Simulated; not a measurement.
Input

```yaml
crystal:
  lattice:
    - [4.8106047532, 0.0, 0.0]
    - [-2.4053023766, 4.1661059238, 0.0]
    - [0.0, 0.0, 3.0885173723]
  atoms:
    - { symbol: Ga, position: [0.0, 0.0, 0.0] }
    - { symbol: Ga, position: [0.3333333333, 0.6666666667, 0.5] }
    - { symbol: Ga, position: [0.6666666667, 0.3333333333, 0.5] }
hamiltonian:
  xc: revpbe
  pseudopotentials:
    kind: paw
    paw:
      Ga: "pseudopotentials/Ga.paw"
basis:
  ecutwfc: 420
  fft_grid_basis: typed
kpoints:
  mp_grid: { grid: [9, 9, 12], shift: [0, 0, 0] }
magnetization:
  spin_polarized: false
scf:
  occupations: { method: fermi_dirac, width: 0.1 }
  lower_state_search: "off"
output:
  stress: true
```

Output

```
Engine: dft, aarch64-unknown-linux-gnu
Pseudopotentials: kind: paw
Pseudopotential: Ga, paw, valence charge 13, recommended cutoff 420 eV (normal) 
Functional definition: revPBE
  parameter kappa = 1.245
  parameter beta = 0.06672455060314922
  exchange = pbe_x(kappa = kappa, mu = beta*pi^2/3)
  correlation = pbe_c(beta = beta)
Crystal: 3 atoms, lattice volume = 61.898 Å³
Basis set: ecut = 420 eV, 1199 PW (Γ)
Bands: 24, of which v1, the nominal top of the filled ones, is band 20 counted from 1 (19 counted from 0)
Symmetry: 24 space group operations
Space group: P6/mmm (ITA 191), of the structure as read, at distance tolerance 4.0e-5 Å
k-points: 84 of 972
Non-local potential: Ga, projectors of the file, l = 0: 2, l = 1: 2, l = 2: 3, l = 3: 1
PAW form: soft (Blöchl's): semilocal exchange-correlation on the pseudo side does not see the compensation charge
PAW frozen core: Ga, regenerated for the run's functional, and the local potential with it (the file was generated under x = pbe(κ = 0.804, μ = 0.2195149727645171), c = pbe(β = 0.06672455060314922))
PAW one-centre angular grid: Ga, 590 points (default); XC on 64 Gauss nodes
Initial density: superposition of atomic densities (neutral atoms: chi_scale 0, normalization atom), corrected by the library's trained network
Initial wavefunctions: pseudopotential atomic-orbital guess
Functional: x = revpbe(κ = 1.245, μ = 0.2195149727645171), c = pbe(β = 0.06672455060314922)
SCF iter   1: F=—  HF=-11360.866396 eV  |F-HF|=—  |Δ(HF+E_count)|=         —  Δρ=3.82e-3  dr2=3.04e-3  ethr=1.77e-3  ⟨swp⟩=5.2  Hψ=7749  notcnv=0
SCF iter   2: F=—  HF=-11360.864916 eV  |F-HF|=—  |Δ(HF+E_count)|=   1.48e-3  Δρ=1.54e-3  dr2=8.62e-4  ethr=7.79e-6  ⟨swp⟩=2.0  Hψ=4139  notcnv=0
SCF iter   3: F=—  HF=-11360.864869 eV  |F-HF|=—  |Δ(HF+E_count)|=   4.68e-5  Δρ=8.95e-4  dr2=1.85e-4  ethr=2.21e-6  ⟨swp⟩=2.0  Hψ=3574  notcnv=0
SCF iter   4: F=—  HF=-11360.864879 eV  |F-HF|=—  |Δ(HF+E_count)|=   1.04e-5  Δρ=1.46e-4  dr2=2.39e-5  ethr=4.75e-7  ⟨swp⟩=2.5  Hψ=3683  notcnv=0
SCF iter   5: F=—  HF=-11360.864869 eV  |F-HF|=—  |Δ(HF+E_count)|=   1.00e-5  Δρ=3.98e-5  dr2=5.76e-7  ethr=6.13e-8  ⟨swp⟩=2.0  Hψ=3413  notcnv=0
SCF iter   6: F=-11360.864870 eV  HF=-11360.864870 eV  |F-HF|=4.28e-8  |Δ(HF+E_count)|=   3.60e-7  Δρ=1.43e-5  dr2=3.75e-8  ethr=2.56e-10  ⟨swp⟩=4.2  Hψ=7380  notcnv=0
SCF 1 converged in 6 iterations: F = -11360.864870 eV  dr2 = 3.75e-8
SCF converged after 6 iterations
Free energy (F): -11360.864870 eV
Harris-Foulkes:  -11360.864870 eV  (|F-HF|=4.28e-8)
Internal energy: -11360.811955 eV  (E = F + TS)
E sigma→0 (E₀):  -11360.838412 eV
Entropy (-TS):   -0.052915 eV (-17.638 meV/atom)
Fermi energy:    8.646216 eV
--- Per-component energies (eV) ---
  E_band       = -143.583638
  E_kinetic    = 340.947788
  E_local      = -5551.794398  (includes V_loc(G=0)·N_el)
  E_nonlocal   = 1265.803954
  E_hartree    = 2593.608854
  E_xc         = -206.931683
  E_vxc        = -172.048017  (∫ρ·V_xc dr)
  E_paw        = -5967.848801  (= ΣΔE_a)
  E_vpaw       = -1213.714569  (= ΣTr[D̂ρ^β])
  E_aug_tail   = -0.000306  (compensation charges beyond the density's cutoff)
  E_ewald      = -3834.329256
  E_core_change = -0.268107  (= ΣΔE_core)
  E_smearing   = -0.052915  (= −TS)
  E_closure    = -0.000000  (closes the sum)
  Σ components = -11360.864870   (vs F -11360.864870, Δ=0.00e0)
--- Stress (GPa, compression-positive) ---
       -1.241289       0.000000       0.000000
        0.000000      -1.241289       0.000000
        0.000000       0.000000      -1.620567
  P = ⅓ Tr σ = -1.3677 GPa (-13.677 kbar)
```

Timing: the revPBE equation of state behind this (3 atoms in its input) took 3.2 s of wall time on 2 threads (processor not recorded). The program was a development build.
